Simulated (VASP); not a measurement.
# Lu (Im-3m) in VASP: electric field gradients with PBE

Aim: the electric field gradients of Lu with PBE.

All numbers are computed with VASP 6.6.1; they aren't measurements. Logs are shortened: lines on timing, memory, paths and dates and some standing lists are left out, and cuts for length are marked.

## Step 1: The undisturbed crystal

Symmetry: Im-3m, No. 229, cubic system. The conventional cell has a = 3.900 Å, b = 3.900 Å, c = 3.900 Å, α = 90.00°, β = 90.00°, γ = 90.00°. Lu (site symmetry m-3m) is surrounded by 8 Lu at 3.38 Å.

This isn't the form of Lu at room conditions, which is hcp.

## Step 2: Electric field gradients, PBE (volume scaled by 1.06, PAW files)

INCAR reads:

```
PREC     = Accurate       # precision mode
ENCUT    = 520            # plane-wave cutoff, eV
EDIFF    = 1E-8           # SCF threshold, eV
ISMEAR   = -1             # smearing method
SIGMA    = 0.08           # smearing width, eV
LREAL    = False          # projectors in reciprocal space
LASPH    = True           # aspherical terms in the spheres
NELM     = 100            # most SCF steps
ALGO     = Fast           # electronic algorithm
ISIF     = 2              # what is computed and relaxed
LWAVE    = False          # write WAVECAR
LCHARG   = False          # write CHGCAR
GGA      = PE             # functional
LEFG     = True         
NBANDS   = 18             # bands
```

KPOINTS reads:

```
Automatic mesh
0
Gamma
  15 15 15
```

POSCAR reads:

```
Lu
1.0
   -1.9882100203      1.9882100203      1.9882100203
    1.9882100203     -1.9882100203      1.9882100203
    1.9882100203      1.9882100203     -1.9882100203
Lu
1
Direct
    0.0000000000      0.0000000000      0.0000000000
```

Potentials or basis: VASP PAW PBE potentials, release 64 (Lu).

Run with:

```
cat potpaw_PBE.64/Lu/POTCAR > POTCAR
mpirun -np 1 vasp_std > vasp.out
```

OUTCAR:

```text
PREC = Accurate
   ENCUT = 520
   EDIFF = 1E-8
   ISMEAR = -1
   LREAL = False
   LASPH = True
   NELM = 100
   ISIF = 2
   GGA = PE

 ion  position               nearest neighbor table
   1  0.000  0.000  0.000-

  LATTYP: Found a body centered cubic cell.
 ALAT       =     3.9764200406

  Lattice vectors:

 A1 = (  -1.9882100203,   1.9882100203,   1.9882100203)
 A2 = (   1.9882100203,  -1.9882100203,   1.9882100203)
 A3 = (   1.9882100203,   1.9882100203,  -1.9882100203)

Analysis of symmetry for initial positions (statically):
=====================================================================
 Subroutine PRICEL returns:
 Original cell was already a primitive cell.

 Routine SETGRP: Setting up the symmetry group for a
 body centered cubic supercell.

 Subroutine GETGRP returns: Found 48 space group operations
 (whereof 48 operations were pure point group operations)
 out of a pool of 48 trial point group operations.

The static configuration has the point symmetry O_h .

Analysis of symmetry for dynamics (positions and initial velocities):
=====================================================================
 Subroutine PRICEL returns:
 Original cell was already a primitive cell.

 Routine SETGRP: Setting up the symmetry group for a
 body centered cubic supercell.

 Subroutine GETGRP returns: Found 48 space group operations
 (whereof 48 operations were pure point group operations)
 out of a pool of 48 trial point group operations.

The dynamic configuration has the point symmetry O_h .

 Subroutine INISYM returns: Found 48 space group operations
 (whereof 48 operations are pure point group operations),
 and found     1 'primitive' translations

----------------------------------------------------------------------------------------

                                     Primitive cell

  volume of cell :      31.4374

  direct lattice vectors                    reciprocal lattice vectors
    -1.988210020  1.988210020  1.988210020     0.000000000  0.251482487  0.251482487
     1.988210020 -1.988210020  1.988210020     0.251482487  0.000000000  0.251482487
     1.988210020  1.988210020 -1.988210020     0.251482487  0.251482487  0.000000000

  length of vectors
[... 111 lines left out ...]
 non-spin polarized calculation
 RMM-DIIS sequential band-by-band and
  energy-cutoff  :      520.00
  volume of cell :       31.44
 maximum number of plane-waves:       887
 NGX is ok and might be reduce to    28
   NGX = 13   NGY = 13   NGZ = 13

 number of electron      25.0000010 magnetization

 Free energy of the ion-electron system (eV)
  ---------------------------------------------------
  ext. energy  EPLUGINS =         0.00000000
  ---------------------------------------------------
  free energy    TOTEN  =        -4.39276411 eV

  energy without entropy =       -4.34351885  energy(sigma->0) =       -4.36814148

 E-fermi :   2.0638     XC(G=0): -10.3167

 val. band max:        2.0620145856   @ k =  -0.3333   0.4667   0.0667
 cond. band min:       2.1036044063   @ k =   0.2667   0.2667   0.0667
 fundamental gap:      0.0415898207
 Fermi energy:         2.0638339849

 k-point     1 :       0.0000    0.0000    0.0000
  band No.  band energies     occupation
      1     -54.5123      2.00000
      2     -24.9686      2.00000
      3     -24.9686      2.00000
      4     -24.9686      2.00000
      5      -3.8788      2.00000
      6      -3.2322      2.00000
[... 481 lines left out ...]
      5      -3.2208      2.00000
      6      -3.2117      2.00000
[... 10 lines left out ...]
     17       8.3922      0.00000
     18       9.3660      0.00000

 [... further k-points ...]

------------------------ aborting loop because EDIFF is reached ----------------------------------------

  FORCE on cell =-STRESS in cart. coord.  units (eV):
  Direction    XX          YY          ZZ          XY          YZ          ZX
  --------------------------------------------------------------------------------------
  -------------------------------------------------------------------------------------
  Total       -0.4511411     -0.4511411     -0.4511411      0.0000000      0.0000000     -0.0000000
  in kB      -22.9919720    -22.9919720    -22.9919720      0.0000000      0.0000000     -0.0000000
  external PRESSURE =     -22.9919720 kB  Pullay stress =       0.0000000 kB

 VOLUME and BASIS-vectors are now :
 -----------------------------------------------------------------------------
  energy-cutoff  :      520.00
  volume of cell :       31.44
      direct lattice vectors                 reciprocal lattice vectors
    -1.988210020  1.988210020  1.988210020     0.000000000  0.251482487  0.251482487
     1.988210020 -1.988210020  1.988210020     0.251482487  0.000000000  0.251482487
     1.988210020  1.988210020 -1.988210020     0.251482487  0.251482487  0.000000000

 POSITION                                       TOTAL-FORCE (eV/Angst)
 -----------------------------------------------------------------------------------
      0.00000      0.00000      0.00000        -0.000000      0.000000     -0.000000
 -----------------------------------------------------------------------------------
    total drift:                               -0.000000     -0.000000      0.000000

  FREE ENERGIE OF THE ION-ELECTRON SYSTEM (eV)
  ---------------------------------------------------
  free  energy   TOTEN  =        -4.3927641070 eV

  energy  without entropy=       -4.3435188529  energy(sigma->0) =       -4.36814148

 Electric field gradients (V/A^2)
---------------------------------------------------------------------
 ion       V_xx      V_yy      V_zz      V_xy      V_xz      V_yz
---------------------------------------------------------------------
   1      -0.000    -0.000     0.000     0.000     0.000     0.000
---------------------------------------------------------------------

 Electric field gradients after diagonalization (V/A^2)
 (convention: |V_zz| > |V_xx| > |V_yy|)
----------------------------------------------------------------------
 ion       V_xx      V_yy      V_zz     asymmetry (V_yy - V_xx)/ V_zz
----------------------------------------------------------------------
   1      -0.000    -0.000     0.000       0.000
----------------------------------------------------------------------

           NMR quadrupolar parameters

 Cq : quadrupolar parameter    Cq=e*Q*V_zz/h
 eta: asymmetry parameters     (V_yy - V_xx)/ V_zz
 Q  : nuclear electric quadrupole moment in mb (millibarn)
----------------------------------------------------------------------
 ion       Cq(MHz)       eta       Q (mb)
----------------------------------------------------------------------
   1       0.000       0.000       1.000
----------------------------------------------------------------------
```

OSZICAR:

```text
N       E                     dE             d eps       ncg     rms          rms(c)
DAV:   1     0.841748913512E+02    0.84175E+02   -0.10237E+04  5378   0.456E+03
DAV:   2     0.163285135888E+01   -0.82542E+02   -0.81004E+02  4512   0.364E+02
DAV:   3    -0.428251366713E+01   -0.59154E+01   -0.58660E+01  4920   0.734E+01
[... 22 lines left out ...]
RMM:  26    -0.439276404765E+01   -0.33117E-07   -0.34035E-07  3273   0.140E-03    0.217E-03
RMM:  27    -0.439276407062E+01   -0.22973E-07   -0.21699E-07  3332   0.121E-03    0.226E-03
RMM:  28    -0.439276408674E+01   -0.16121E-07   -0.15965E-07  3073   0.109E-03    0.231E-03
RMM:  29    -0.439276409934E+01   -0.12594E-07   -0.99740E-08  2971   0.929E-04    0.234E-03
RMM:  30    -0.439276410697E+01   -0.76316E-08   -0.68706E-08  2861   0.899E-04
   1 F= -.43927641E+01 E0= -.43681415E+01  d E =-.492453E-01
```

stdout:

```text
[... 24 lines left out ...]
 num prob  num prob  num prob  num prob  num prob  num prob  num prob  num prob  num prob  num prob  num prob  num prob  num prob  num prob  num prob  num prob  nu
```

It took 1.7 min on 1 thread of Intel Xeon Platinum 8559C (Emerald Rapids), shared host; peak memory 0.22 GiB.

What came out:

- Free energy: -4.3928 eV
- Pressure: -2.3 GPa
- Band gap on the k mesh: none (metal or under the smearing width)

Electric field gradients, principal values (V/Å²):
```
atom    Vxx    Vyy    Vzz
1 Lu  0.000  0.000  0.000
```

The run has no spin-orbit coupling, so splittings on Lu are missing.
